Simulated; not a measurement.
## What a trial cell of Cd3W relaxes into

These are results of DFT PBE, scalar-relativistic, plane waves, PAW, not measurements. Cutoff 420 eV, Γ-centred k mesh, Gaussian smearing, no spin polarisation in the final step.

This is the end of a relaxation of cell and atoms.

```xyz
4
Lattice="5.4235 0.0000 0.0000 0.0000 5.4235 0.0000 0.0000 0.0000 5.4235" Properties=species:S:1:pos:R:3 pbc="T T T"
Cd    2.7118    0.0000    0.0000
Cd    0.0000    2.7118    0.0000
Cd    0.0000    0.0000    2.7118
W     0.0000    0.0000    0.0000
```

Formation energies are uncorrected and refer to the elements' standard structures at the same level.

Q: What space group does it have?

A: Pm-3m (No. 221). Conventional cell: a = 5.424 Å. Cd has 2 W at 2.71 Å; around W lie 6 Cd at 2.71 Å.

Q: What is its formation energy per atom?

A: 1.50 eV/atom.

Q: Is it a metal?

A: Yes, bands cross the Fermi level on the 10×10×10 mesh.

The final run used a 10×10×10 mesh on its 4-atom cell and 0.10 eV smearing. The k mesh leaves about 4 meV/atom of noise in metals. Spin–orbit coupling is left out. The cell came from a trial start, so Cd3W may not exist in this structure.

Cost: 3 runs of about 2.5 core-minutes in all, on Arm Neoverse V1 (shared hosts).